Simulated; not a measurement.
The elements of this relaxed trial crystal are hidden behind letters.

```
lattice vectors (Å)
   3.0245    0.0000    0.0000
  -1.5122    2.6193    0.0000
   0.0000    0.0000    7.5492
fractional positions
X 0.0000 0.0000 0.0000
Z 0.3333 0.6667 0.3462
Z 0.6667 0.3333 0.6538
Q 0.3333 0.6667 0.8311
Q 0.6667 0.3333 0.1689
```

These are results of an electronic-structure code, DFT PBE, scalar-relativistic, plane waves, PAW, not measurements. Plane waves to 420 eV, a 12×12×4 mesh through Γ for the 5-atom cell and 0.10 eV Gaussian smearing; no spin polarisation.

```
Space group                                : P-3m1 (No. 164)
Conventional cell                          : a = 3.024 Å, c = 7.549 Å
Volume per atom                            : 11.96 Å³
Density                                    : 4.79 g/cm³
Energy over the elements                   : −2.16 eV/atom
Gap on the 12×12×4 mesh of the 5-atom cell : 0 eV (a metal)
```

Energies are uncorrected and count from the elements' standard states at the same level.

**Question.** X is a d-block element of period 4, Z is a d-block element of period 4 and Q is a p-block element of period 2. Which elements are they?

**Answer.** X = Sc, Z = Ti, Q = O, so the formula is ScTi2O2. Density times volume gives a mean mass of 4.79 × 11.96/1.6605 = 34.5 u per atom, and this set has 34.5 u. Around Sc lie 6 O at 2.16 Å, 6 Sc at 3.02 Å and 6 Ti at 3.14 Å; Ti is surrounded by 3 O at 2.20 Å, 9 Ti at 2.91–3.02 Å and 3 Sc at 3.14 Å; O has 3 Sc at 2.16 Å and 3 Ti at 2.20 Å. Other sets within the hints have nearly the same mass, so mass alone doesn't settle it; this one was computed.

An odd number of electrons in the primitive cell allows no gap without spin; a larger cell or a magnetic state could open one. A later test with randomly moved atoms led to a structure 54 meV/atom lower, so this end is a saddle point or a shallow minimum. Another cell of the same search, in R-3m, lies 54 meV/atom lower, so this cell isn't the stable form at this level.

Time and hardware: 3 of the runs behind this (PBE cell relaxation; inputs of 5 atoms) took 11 to 37 s of wall time each, on one thread of AMD EPYC 9R45 (Zen 5). Launch command: `dft run input.yaml --threads 1 --pin off --max-ram 2560MiB --backend cpu --events-out ev --progress --plain --runs-dir out`. The hosts were shared with other jobs. The program was a development build.
